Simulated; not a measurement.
Input

```yaml
crystal:
  lattice:
    - [1.6761948657, -5.039075298, 0.0]
    - [1.6761948657, 5.039075298, 0.0]
    - [0.0, 0.0, 4.0387457901]
  atoms:
    - { symbol: P, position: [0.1075544155, 0.8924455845, 0.932321034] }
    - { symbol: P, position: [0.6075544155, 0.3924455845, 0.567678966] }
    - { symbol: P, position: [0.8924455845, 0.1075544155, 0.067678966] }
    - { symbol: P, position: [0.3924455845, 0.6075544155, 0.432321034] }
hamiltonian:
  xc: lda
  pseudopotentials:
    kind: paw
    paw:
      P: "pseudopotentials/P.paw"
basis:
  ecutwfc: 420
  fft_grid_basis: typed
kpoints:
  mp_grid: { grid: [6, 6, 5], shift: [0, 0, 0] }
magnetization:
  spin_polarized: false
scf:
  occupations: { method: fermi_dirac, width: 0.05 }
  lower_state_search: "off"
output:
  stress: true
```

Terminal output

```
Warning: the record states the generating functional pbe (its physics header spells it `PBE`), which answers neither for hamiltonian.xc's functional nor for the lda family's — results may be inconsistent (PPs are generated against a specific XC)
Engine: dft, aarch64-unknown-linux-gnu
Pseudopotentials: kind: paw
Pseudopotential: P, paw, valence charge 5, recommended cutoff 420 eV (normal) 
Functional definition: SPW92
  exchange = slater_x
  correlation = pw_c
Crystal: 4 atoms, lattice volume = 68.226 Å³
Basis set: ecut = 420 eV, 1337 PW (Γ)
Bands: 14, of which v1, the nominal top of the filled ones, is band 10 counted from 1 (9 counted from 0)
Symmetry: 8 space group operations
Space group: Cmce (ITA 64), of the structure as read, at distance tolerance 4.1e-5 Å
k-points: 39 of 180
Non-local potential: P, projectors of the file, l = 0: 2, l = 1: 2, l = 2: 2
PAW form: soft (Blöchl's): semilocal exchange-correlation on the pseudo side does not see the compensation charge
PAW frozen core: P, regenerated for the run's functional, and the local potential with it (the file was generated under x = pbe(κ = 0.804, μ = 0.2195149727645171), c = pbe(β = 0.06672455060314922))
PAW one-centre angular grid: P, 110 points (default); XC on 64 Gauss nodes
Initial density: superposition of atomic densities (neutral atoms: chi_scale 0, normalization atom), corrected by the library's trained network
Initial wavefunctions: pseudopotential atomic-orbital guess
Functional: x = slater, c = lda
SCF iter   1: F=—  HF=-2903.831117 eV  |F-HF|=—  |Δ(HF+E_count)|=         —  Δρ=5.40e-3  dr2=1.39e-2  ethr=1.77e-3  ⟨swp⟩=7.7  Hψ=4011  notcnv=0
SCF iter   2: F=—  HF=-2903.828438 eV  |F-HF|=—  |Δ(HF+E_count)|=   2.68e-3  Δρ=2.25e-3  dr2=2.73e-3  ethr=6.97e-5  ⟨swp⟩=2.7  Hψ=1316  notcnv=0
SCF iter   3: F=—  HF=-2903.828190 eV  |F-HF|=—  |Δ(HF+E_count)|=   2.48e-4  Δρ=1.15e-3  dr2=7.73e-4  ethr=1.36e-5  ⟨swp⟩=2.0  Hψ=820  notcnv=0
SCF iter   4: F=—  HF=-2903.828100 eV  |F-HF|=—  |Δ(HF+E_count)|=   8.99e-5  Δρ=1.17e-4  dr2=1.49e-5  ethr=3.87e-6  ⟨swp⟩=2.0  Hψ=824  notcnv=0
SCF iter   5: F=—  HF=-2903.828101 eV  |F-HF|=—  |Δ(HF+E_count)|=   2.75e-7  Δρ=3.14e-5  dr2=1.97e-6  ethr=7.44e-8  ⟨swp⟩=3.1  Hψ=958  notcnv=0
SCF iter   6: F=—  HF=-2903.828100 eV  |F-HF|=—  |Δ(HF+E_count)|=   4.41e-7  Δρ=1.29e-5  dr2=2.37e-7  ethr=9.84e-9  ⟨swp⟩=2.7  Hψ=884  notcnv=0
SCF iter   7: F=-2903.828100 eV  HF=-2903.828100 eV  |F-HF|=1.28e-9  |Δ(HF+E_count)|=   4.81e-8  Δρ=2.02e-6  dr2=2.95e-9  ethr=5.00e-10  ⟨swp⟩=5.3  Hψ=2086  notcnv=0
SCF 1 converged in 7 iterations: F = -2903.828100 eV  dr2 = 2.95e-9
SCF converged after 7 iterations
Free energy (F): -2903.828100 eV
Harris-Foulkes:  -2903.828100 eV  (|F-HF|=1.28e-9)
Internal energy: -2903.824006 eV  (E = F + TS)
E sigma→0 (E₀):  -2903.826053 eV
Entropy (-TS):   -0.004094 eV (-1.023 meV/atom)
Fermi energy:    8.761911 eV
--- Per-component energies (eV) ---
  E_band       = 39.385748
  E_kinetic    = 283.789499
  E_local      = -211.856280  (includes V_loc(G=0)·N_el)
  E_nonlocal   = 141.026342
  E_hartree    = 52.108945
  E_xc         = -245.515125
  E_vxc        = -244.601185  (∫ρ·V_xc dr)
  E_paw        = -2160.138717  (= ΣΔE_a)
  E_vpaw       = -33.190206  (= ΣTr[D̂ρ^β])
  E_aug_tail   = 0.000012  (compensation charges beyond the density's cutoff)
  E_ewald      = -763.708087
  E_core_change = 0.469406  (= ΣΔE_core)
  E_smearing   = -0.004094  (= −TS)
  E_closure    = -0.000000  (closes the sum)
  Σ components = -2903.828100   (vs F -2903.828100, Δ=0.00e0)
--- Stress (GPa, compression-positive) ---
       -0.432758       0.000000       0.000000
        0.000000      -0.205307       0.000000
        0.000000       0.000000       0.207931
  P = ⅓ Tr σ = -0.1434 GPa (-1.434 kbar)
```

Launched by

```sh
dft run input.yaml --threads 2 --pin off --max-ram 5120MiB --backend cpu --events-out ev --progress --plain --runs-dir out
```

On 2 threads of Arm Neoverse V1 (shared host) this took about 1.6 s of wall time and 3 s of CPU time, with 0.31 GiB at the peak.
